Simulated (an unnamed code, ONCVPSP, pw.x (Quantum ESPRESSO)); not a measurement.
What a changed setting does to a pw.x run (bcc Rh)

Potential: optimised norm-conserving Vanderbilt (ONCV), ONCVPSP 4.0.1, PBEsol; core [Ar] 3d10, reference 4s2 4p6 4d7; waves: 4s: rc 1.70 bohr, ncon 4, nbas 7, qcut 7.2 1/bohr, 2 projectors, debl 3.3 Ha; 4p: rc 1.75 bohr, ncon 4, nbas 7, qcut 6.7 1/bohr, 2 projectors, debl 4 Ha; 4d: rc 1.75 bohr, ncon 3, nbas 8, qcut 8.4 1/bohr, 1 projector; local part: polynomial inside 1.30 bohr (lpopt 3, dvloc0 3 Ha); core correction: Teter function, fcfact 4.25, rcfact 1.7. In the s channel the program set the typed energies aside and used -3.799, 0.050 Ha.

The reference run (k-mesh 15³, cutoffs 70/280 Ry, Fermi–Dirac 0.01 Ry, mixing_beta 0.4, conv_thr 1e-9, no spin) gives 0.93 GPa at 13.942 Å³/atom, where all-electron LAPW gives -0.07 GPa. This run, with its own iteration cap, changes degauss to 1e-05, a wrong or extreme entry chosen on purpose.

```
&control
  calculation='scf', prefix='x', pseudo_dir='./', outdir='./tmp', tstress=.true., disk_io='none'
/
&system
  ibrav=0, nat=1, ntyp=1, ecutwfc=70, ecutrho=280, nbnd=17,
  occupations='smearing', smearing='fd', degauss=1e-05
/
&electrons
  conv_thr=1e-09, mixing_beta=0.4, electron_maxstep=70
/
ATOMIC_SPECIES
Rh 1.0 Rh.UPF
CELL_PARAMETERS angstrom
  -1.51619489 1.51619489 1.51619489
  1.51619489 -1.51619489 1.51619489
  1.51619489 1.51619489 -1.51619489
ATOMIC_POSITIONS crystal
Rh 0.0000 0.0000 0.0000
K_POINTS automatic
15 15 15 0 0 0
```

```bash
pw.x < Rh.scf.in > Rh.scf.out
```

Task: How does the run end?

Result: It converges in 22 iterations; the free energy moves by +71.2 meV/atom and the pressure by -1.09 GPa. With next to no smearing the run approaches the zero-width result on this mesh, which converges more slowly with k-points.

```
Message from routine setup:
     using ibrav=0 with symmetry is DISCOURAGED, use correct ibrav instead
     lattice parameter (alat)  =       4.9627  a.u.
     unit-cell volume          =      94.0853 (a.u.)^3
     number of electrons       =        17.00
     number of Kohn-Sham states=           17
     kinetic-energy cutoff     =      70.0000  Ry
     charge density cutoff     =     280.0000  Ry
     scf convergence threshold =      1.0E-09
     Exchange-correlation= PBESOL
     number of k points=   120  Fermi-Dirac smearing, width (Ry)=  0.0000
     iteration #  1     ecut=    70.00 Ry     beta= 0.40
     total energy              =    -239.72610531 Ry
     estimated scf accuracy    <       5.89397877 Ry
     iteration #  2     ecut=    70.00 Ry     beta= 0.40
     total energy              =    -240.64393053 Ry
     estimated scf accuracy    <       0.05380124 Ry
     iteration #  3     ecut=    70.00 Ry     beta= 0.40
     total energy              =    -240.65764039 Ry
     estimated scf accuracy    <       0.00273839 Ry
     [... 16 iterations left out ...]
     iteration # 20     ecut=    70.00 Ry     beta= 0.40
     total energy              =    -240.65863548 Ry
     estimated scf accuracy    <       0.00000010 Ry
     iteration # 21     ecut=    70.00 Ry     beta= 0.40
     total energy              =    -240.65863550 Ry
     estimated scf accuracy    <          5.1E-09 Ry
     iteration # 22     ecut=    70.00 Ry     beta= 0.40
     the Fermi energy is    21.8409 ev
!    total energy              =    -240.65863550 Ry
     estimated scf accuracy    <          4.8E-10 Ry
     smearing contrib. (-TS)   =      -0.00000009 Ry
     The total energy is F=E-TS. E is the sum of the following terms:
     one-electron contribution =     -50.95979074 Ry
     hartree contribution      =      38.96035431 Ry
     xc contribution           =     -45.12209824 Ry
     ewald contribution        =    -183.53710074 Ry
     convergence has been achieved in  22 iterations
          total   stress  (Ry/bohr**3)                   (kbar)     P=       -1.58
     Message from routine punch:
     Nothing written, as per user request (disk_io='none')
```

The run took about 43 s on one core of a shared host (Intel(R) Xeon(R) Platinum 8488C, 96 threads, 744 GiB, load 28).

The version of Quantum ESPRESSO was 7.5.
